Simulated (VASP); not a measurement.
Set up this calculation in VASP 6.6.1, as the native input.

```yaml
Task: single point
Functional: PBE
Potentials_or_basis: VASP PAW PBE potentials, release 64 (Ti_sv, S)
Cutoff: 520 eV
k_mesh: 5 × 5 × 5
Occupations: gaussian, width 0.05 eV
Spin: collinear spin, ferrimagnetic start
Starting_moments: "[1.0, -0.5, 0.0, 0.0] μB"
Hubbard_terms: Ti d U = 2 eV
Supercell_matrix: "[0, 1, 1, 1, 0, 1, 1, 1, 0]"
Further_INCAR_settings: ALGO = Normal; EDIFF = 1e-06
```

The structure of TiS lies in POSCAR:

```
TiS
1.0
    5.9219295000      2.9609647500      2.9609647500
    2.9609647500      5.9219295000      2.9609647500
    2.9609647500      2.9609647500      5.9219295000
Ti S
2 2
Direct
    0.0000000000      0.0000000000      0.0000000000
    0.5000000000      0.5000000000      0.5000000000
    0.1250000000      0.1250000000      0.1250000000
    0.6250000000      0.6250000000      0.6250000000
```

The cell comes from a database or a generator and needn't be the stable form of this composition.

These files were run (other wordings do the same):

INCAR

```
PREC = Accurate
ENCUT = 520
EDIFF = 1E-6
ISMEAR = 0
SIGMA = 0.05
LREAL = False
LASPH = True
NELM = 80
ALGO = Normal
ISIF = 2
LWAVE = False
LCHARG = False
ISPIN = 2
MAGMOM = 1 -0.5 0 0
LORBIT = 11
LMAXMIX = 4
LDAU = True
LDAUTYPE = 2
LDAUL = 2 -1
LDAUU = 2 0
LDAUJ = 0 0
LDAUPRINT = 1
GGA = PE
```

KPOINTS

```
regular mesh
0
Gamma
  5 5 5
```

Potentials or basis: VASP PAW PBE potentials, release 64 (Ti_sv, S).

Command:

```bash
$ cat potpaw_PBE.64/Ti_sv/POTCAR potpaw_PBE.64/S/POTCAR > POTCAR
$ mpirun -np 1 vasp_std > vasp.out
```

It gave:

| Quantity | Value |
| --- | --- |
| Pressure | -3.3 GPa |
| Band gap on the k mesh | 0.45 eV |
| Net moment | 0.00 μB per cell |
| Site moments | Ti +1.58, -1.58; S +0.03, -0.03 μB |
| Valence electrons inside the program's atomic spheres | Ti 10.14; S 3.76 |

Caveat: an odd mesh through Γ misses points on the zone boundary, where band edges often lie.

It took 6.1 min on 1 thread of Intel(R) Xeon(R) Platinum 8488C (Sapphire Rapids), on a shared host, peak memory 0.54 GiB.
